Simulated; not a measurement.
A generator proposed this cell of BaAs3.

```cif
data_structure
_symmetry_space_group_name_H-M 'P-31m'
_symmetry_Int_Tables_number 162
_cell_length_a 6.6485
_cell_length_b 6.6485
_cell_length_c 5.3353
_cell_angle_alpha 90.000
_cell_angle_beta 90.000
_cell_angle_gamma 120.000
_cell_volume 204.24
loop_
_atom_site_label
_atom_site_type_symbol
_atom_site_symmetry_multiplicity
_atom_site_Wyckoff_symbol
_atom_site_fract_x
_atom_site_fract_y
_atom_site_fract_z
_atom_site_occupancy
Ba1 Ba 2 d 0.66667 0.33333 0.50000 1
As1 As 6 k 0.66667 0.00000 0.11824 1
```

Theory: DFT PBE, scalar-relativistic, plane waves, PAW. Plane waves to 420 eV, a k mesh through Γ of 3×3×4 on the computed 8-atom cell and Gaussian smearing (0.10 eV); no spin polarisation.

Energies over the elements count from the elements' standard structures at the same level, with no fitted energy shifts.

Question: How far from equilibrium is it?

Answer: The pressure is 12.1 GPa (the mean over three directions, positive in compression), the largest force is 1.29 eV/Å, and the energy is +0.12 eV/atom against the elements. The shortest distance is 2.55 Å.

Question: How much does it gain on relaxing, and where does it end?

Answer: Relaxing gains about 0.60 eV/atom (the start's value is from the coarse mesh, so the gain is rough) in 16 ionic steps and ends at −0.49 eV/atom on the finer mesh. The symmetry goes from P-31m (No. 162) to P6/mmm (No. 191). The volume per atom grows by 28.6 %, from 25.5 to 32.8 Å³. The shortest distance goes from 2.55 Å (As–As) to 2.46 Å (As–As). Conventional cell: a = 7.918 Å, c = 4.837 Å. Around Ba lie 12 As at 3.55 Å; As has 1 As at 2.46 Å, 2 As at 2.73 Å and 4 Ba at 3.55 Å.

The last run used a 6×6×8 mesh (in the run's order of axes) for its 8-atom cell and Gaussian smearing of 0.10 eV. The reference form of As is held partly by dispersion forces, which this level lacks. The relaxation can't lower the symmetry of the start. A structure relaxed within its symmetry needn't be a true minimum.

Wall-clock times with 8 atoms in the input, where recorded: PBE single point, 21 s; PBE cell relaxation (2 runs), 3.1 to 13 min each. They ran on one thread of Intel Xeon at 2.5 GHz (Skylake/Cascade Lake). Launch command: `dft run input.yaml --threads 1 --pin off --max-ram 2560MiB --backend cpu --events-out ev --progress --plain --runs-dir out`. This isn't a like-for-like benchmark. The hosts were shared, so the times are rough. The program was a development build.
